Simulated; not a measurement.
# TiSe (NiAs type): equation of state

An exercise on one series of results from a longer session: the logs are not shown, and one member is left open.

Method: DFT PBE, scalar-relativistic, plane waves, PAW.

4 further runs of the same task are left out: 4 that didn't finish. Runs told in other sessions of the task aren't counted.

## The starting structure

Symmetry: P6_3/mmc, No. 194, hexagonal system. Conventional cell: a = 3.416 Å, b = 3.416 Å, c = 6.823 Å, α = 90.00°, β = 90.00°, γ = 120.00°. Ti (site symmetry -3m) has 6 Se at 2.61 Å in its first shell of neighbours. Around Se (site symmetry -6m2) lie 6 Ti at 2.61 Å.

As a file:

```
Ti Se
1.0
     3.41589    0.00000    0.00000
    -1.70795    2.95825    0.00000
     0.00000    0.00000    6.82258
Ti Se
2 2
Direct
  0.00000 0.00000 0.00000
  0.00000 0.00000 0.50000
  0.33333 0.66667 0.25000
  0.66667 0.33333 0.75000
```

This cell comes from an earlier session at PBE: 17.236 Å³/atom at 0.00 GPa, on a 12×12×6 mesh.

Volume factors to run: 0.980, 1.020, 0.960, 1.040, 1.070, 1.100, 0.945.

The first run:

File input.yaml:

```yaml
crystal:
  lattice:
    - [3.3929654391, 0.0, 0.0]
    - [-1.6964827195, 2.9383942644, 0.0]
    - [0.0, 0.0, 6.7767904609]
  atoms:
    - { symbol: Ti, position: [0.0, 0.0, 0.0], spin: 0.05 }
    - { symbol: Ti, position: [0.0, 0.0, 0.5], spin: 0.05 }
    - { symbol: Se, position: [0.3333333333, 0.6666666667, 0.25] }
    - { symbol: Se, position: [0.6666666667, 0.3333333333, 0.75] }
basis:
  ecutwfc: 420
  ecutrho_ratio: 4
kpoints:
  mp_grid: { grid: [12, 12, 6] }
hamiltonian:
  xc: pbe
scf:
  occupations: { method: gaussian, width: 0.05 }
output:
  forces: true
  stress: true
  eigenvalues: true
  populations: true
magnetization:
  spin_polarized: true
relax:
  f_tol: 0.01
  max_steps: 40
  cell: { stress_tol: 0.1, fix: [volume] }
```

Command:

```
$ dft run input.yaml --threads 2 --pin off --max-ram 2662MiB --backend cpu --events-out ev --progress --plain --runs-dir out
```

Steps of the session up to this table: Scaling the volume by 0.980; At 1.020 of the relaxed volume; At 0.960 of the relaxed volume; At 1.040 of the relaxed volume; Scaling the volume by 1.070; At 1.100 of the relaxed volume; Scaling the volume by 0.945.

One of the session's tables, all rows but one given; the rest of the session is left out.

It belongs to the step «The fit». 

| volume (Å³/atom) | energy (meV/atom) | pressure (GPa) |
| --- | --- | --- |
| 16.288 | 19.63 | 7.02 |
| 16.546 | 10.07 | 4.90 |
| 16.891 | 2.41 | 2.31 |
| 17.236 | 0.00 | 0.00 |
| 17.580 | 2.31 | -2.08 |
| 17.925 | ? | ? |
| 18.442 | 25.64 | -6.37 |
| 18.959 | 49.67 | -8.43 |

Estimate the missing values for volume (Å³/atom) = 17.925.

Worked estimate for «energy (meV/atom)». A straight line through the neighbours (17.580, 2.31) and (18.442, 25.64) gives 2.31 + (25.64 − 2.31) × (17.925 − 17.580) / (18.442 − 17.580) = 11.65; a parabola fitted to 4 rows on both sides gives 9.06.

As computed: energy (meV/atom): 8.85; pressure (GPa): -3.94. In «energy (meV/atom)» the line misses by +2.80 and the parabola by +0.21.

Limits of these values: Warnings in the runs' records: seeded moment not kept, stability check not made.

Cost: 8 of the runs behind this (inputs of 4 atoms) needed 33 to 42 s of wall time each (median 36 s), on 2 threads of Arm Neoverse V2. The hosts were shared, so the times are rough. The program was a development build.
